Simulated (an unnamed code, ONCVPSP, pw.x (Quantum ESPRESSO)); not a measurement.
**Se: does the ONCV potential hold in the solid?**

Se, optimised norm-conserving Vanderbilt (ONCV), made with ONCVPSP 4.0.1.1 (patched build) (PBE, scalar-relativistic). Core [Ar] 3d10, reference 4s2 4p4. Waves: 4s: rc 1.30 bohr, ncon 4, nbas 8, qcut 4.3 1/bohr, 2 projectors, debl 0.4 Ha; 4p: rc 2.50 bohr, ncon 3, nbas 8, qcut 3.5 1/bohr, 2 projectors, debl 1.4 Ha; d scattering state at 0.03 Ha: rc 1.70 bohr, ncon 3, nbas 6, qcut 6.3 1/bohr, 2 projectors, debl 3.6 Ha. Local part: polynomial inside 1.25 bohr (lpopt 5, dvloc0 1 Ha). Core correction: none.

In the s channel the program set the typed energies aside and used -0.635, 0.250 Ha.

Crystal test: bcc Se in pw.x 7.5, no spin, 13³ k-points, Fermi–Dirac smearing 0.01 Ry, cutoffs 145/580 Ry. The reference is all-electron LAPW (unnamed code) with the same functional, mesh and smearing; V0 and B0 come from Birch–Murnaghan fits to the pressures at five volumes. Errors are pseudo minus all-electron; Δ is the rms difference of the E(V) curves that follow from these fits, minima aligned, over ±6 % about the mean V0. Mesh and smearing are coarse, so the numbers serve the comparison and aren't converged zero-temperature values; the lattice is a test structure that the element need not adopt.

All-electron: a0 = 3.441 Å (V0 = 20.37 Å³/atom), B0 = 71.6 GPa.

Q: How far does the potential miss the all-electron equation of state?

A: mean pressure error (GPa): -0.13; a0 (Å): 3.438; a0 error (%): -0.06; B0 error (%): +0.8; Δ (meV/atom): 0.6.

| V (Å³/atom) | P all-electron (GPa) | P pseudo (GPa) |
| --- | --- | --- |
| 19.197 | 4.87 | 4.74 |
| 19.702 | 2.57 | 2.43 |
| 20.207 | 0.57 | 0.43 |
| 20.712 | -1.16 | -1.30 |
| 21.217 | -2.66 | -2.79 |

Q: At the middle volume, how do free energy and pressure move when the wave cutoff is lowered (ecutrho kept at four times it)?

A:

| cutoff (Ry) | shift of F (meV/atom) | shift of P (GPa) |
| --- | --- | --- |
| 65 | +17.3 | -0.12 |
| 87 | +6.2 | -0.03 |
| 116 | +3.8 | -0.07 |

Input at the middle volume:

```
&control
  calculation='scf', prefix='x', pseudo_dir='./', outdir='./tmp', tstress=.true., disk_io='none'
/
&system
  ibrav=0, nat=1, ntyp=1, ecutwfc=145, ecutrho=580, nbnd=10,
  occupations='smearing', smearing='fd', degauss=0.01
/
&electrons
  conv_thr=1e-09, mixing_beta=0.4, electron_maxstep=70
/
ATOMIC_SPECIES
Se 1.0 Se.UPF
CELL_PARAMETERS angstrom
  -1.71585513 1.71585513 1.71585513
  1.71585513 -1.71585513 1.71585513
  1.71585513 1.71585513 -1.71585513
ATOMIC_POSITIONS crystal
Se 0.0000 0.0000 0.0000
K_POINTS automatic
13 13 13 0 0 0
```

```bash
pw.x < Se.scf.in > Se.scf.out
```

Lines of the output:

```
Message from routine setup:
     using ibrav=0 with symmetry is DISCOURAGED, use correct ibrav instead
     lattice parameter (alat)  =       5.6162  a.u.
     unit-cell volume          =     136.3636 (a.u.)^3
     number of electrons       =         6.00
     number of Kohn-Sham states=           10
     kinetic-energy cutoff     =     145.0000  Ry
     charge density cutoff     =     580.0000  Ry
     scf convergence threshold =      1.0E-09
     Exchange-correlation= PBE
     number of k points=    84  Fermi-Dirac smearing, width (Ry)=  0.0100
     iteration #  1     ecut=   145.00 Ry     beta= 0.40
     total energy              =     -18.89161903 Ry
     estimated scf accuracy    <       0.00122159 Ry
     iteration #  2     ecut=   145.00 Ry     beta= 0.40
     total energy              =     -18.89166727 Ry
     estimated scf accuracy    <       0.00034950 Ry
     iteration #  3     ecut=   145.00 Ry     beta= 0.40
     total energy              =     -18.89170092 Ry
     estimated scf accuracy    <       0.00000917 Ry
     iteration #  4     ecut=   145.00 Ry     beta= 0.40
     total energy              =     -18.89170220 Ry
     estimated scf accuracy    <       0.00000002 Ry
     iteration #  5     ecut=   145.00 Ry     beta= 0.40
     the Fermi energy is     8.4452 ev
!    total energy              =     -18.89170233 Ry
     estimated scf accuracy    <          6.4E-10 Ry
     smearing contrib. (-TS)   =      -0.00293526 Ry
     The total energy is F=E-TS. E is the sum of the following terms:
     one-electron contribution =       4.58531213 Ry
     hartree contribution      =       0.80344298 Ry
     xc contribution           =      -4.07512356 Ry
     ewald contribution        =     -20.20239863 Ry
     convergence has been achieved in   5 iterations
          total   stress  (Ry/bohr**3)                   (kbar)     P=        4.33
     Message from routine punch:
     Nothing written, as per user request (disk_io='none')
```

The run at the middle volume (84 k-points, 5 iterations) took about 16 s on one core of a shared host (AMD EPYC 9R45 96-Core Processor, 96 threads, 376 GiB, load 26).
